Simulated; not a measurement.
Computed with an electronic-structure code, DFT PBE, scalar-relativistic, plane waves, PAW. The screen uses 420 eV, coarse Γ-centred meshes (up to 0.6 Å⁻¹ on the start cell), Gaussian smearing of 0.2 eV, tolerances of 0.08 eV/Å and 0.8 GPa and 16 steps at most, with the symmetry of each start kept. No spin polarisation. Energies are free energies per atom, good to about 0.1 eV/atom between metallic cells, end volumes are rough, and groups of ends are read at 0.1 Å.

Two trial cells of B3C4, not yet relaxed:

Cell 1.

```yaml
crystal:
  lattice:
    - [6.90000, 0.00000, 0.00000]
    - [-3.45000, 5.97558, 0.00000]
    - [0.00000, 0.00000, 3.42000]
  atoms:
    - { symbol: B, position: [0.90480, 0.38100, 0.00000] }
    - { symbol: B, position: [0.09520, 0.61900, 0.00000] }
    - { symbol: B, position: [0.52380, 0.90480, 0.00000] }
    - { symbol: B, position: [0.47620, 0.09520, 0.00000] }
    - { symbol: B, position: [0.38100, 0.47620, 0.00000] }
    - { symbol: B, position: [0.61900, 0.52380, 0.00000] }
    - { symbol: C, position: [0.76190, 0.95240, 0.00000] }
    - { symbol: C, position: [0.80950, 0.76190, 0.00000] }
    - { symbol: C, position: [0.19050, 0.23810, 0.00000] }
    - { symbol: C, position: [0.95240, 0.19050, 0.00000] }
    - { symbol: C, position: [0.23810, 0.04760, 0.00000] }
    - { symbol: C, position: [0.04760, 0.80950, 0.00000] }
    - { symbol: C, position: [0.33333, 0.66667, 0.00000] }
    - { symbol: C, position: [0.66667, 0.33333, 0.00000] }
```

Cell 2.

```yaml
crystal:
  lattice:
    - [4.11502, 0.00000, 0.00000]
    - [0.00000, 4.11502, 0.00000]
    - [0.00000, 0.00000, 4.25910]
  atoms:
    - { symbol: B, position: [0.00000, 0.00000, 0.00000] }
    - { symbol: B, position: [0.00000, 0.00000, 0.50000] }
    - { symbol: B, position: [0.50000, 0.50000, 0.00000] }
    - { symbol: C, position: [0.25549, 0.25549, 0.25972] }
    - { symbol: C, position: [0.74451, 0.74451, 0.25972] }
    - { symbol: C, position: [0.74451, 0.25549, 0.74028] }
    - { symbol: C, position: [0.25549, 0.74451, 0.74028] }
```

Task: Does the order of the two change on relaxation?

Result: As given, cell 1 is lower by 1.17 eV/atom. Relaxed, cell 1 is lower by 0.72 eV/atom, so the order holds. Cell 1 goes from P6/m at 10.1 Å³/atom to P6/m at 12.7 Å³/atom and gains 0.19 eV/atom. Cell 2 goes from P-42m at 10.3 Å³/atom to P-42m at 7.7 Å³/atom and gains 0.65 eV/atom. The closest pair in cell 1 goes from B–C, B–B and C–C at 1.51 Å to C–C at 1.42 Å. The closest pair in cell 2 goes from B–C at 1.80 Å to B–C at 1.55 Å. At the end: counting C atoms around B (those within 1.25 times the shortest such distance or 1.15 times the sum of covalent radii), cell 1 has B 2 and cell 2 has B 4. Cell 1 holds B–B pairs (shortest 1.75 Å) and C–C units of three or more atoms (shortest 1.42 Å); cell 2 holds B–B chains (shortest 1.88 Å).

No dispersion correction is applied, so the spacing and binding between layers, chains or molecules are poorly described (P6/m), and this can change margins and order among such cells.

Run times: of two of the runs behind this (PBE cell relaxation; inputs of 7 to 14 atoms), the shorter took 17 s of wall time and the longer 38 s, on one thread of Intel Xeon at 2.7 GHz. Launch command: `dft run input.yaml --threads 1 --pin off --max-ram 2560MiB --backend cpu --events-out ev --progress --plain --runs-dir out`. The hosts were shared, so the times are rough. The program was a development build.
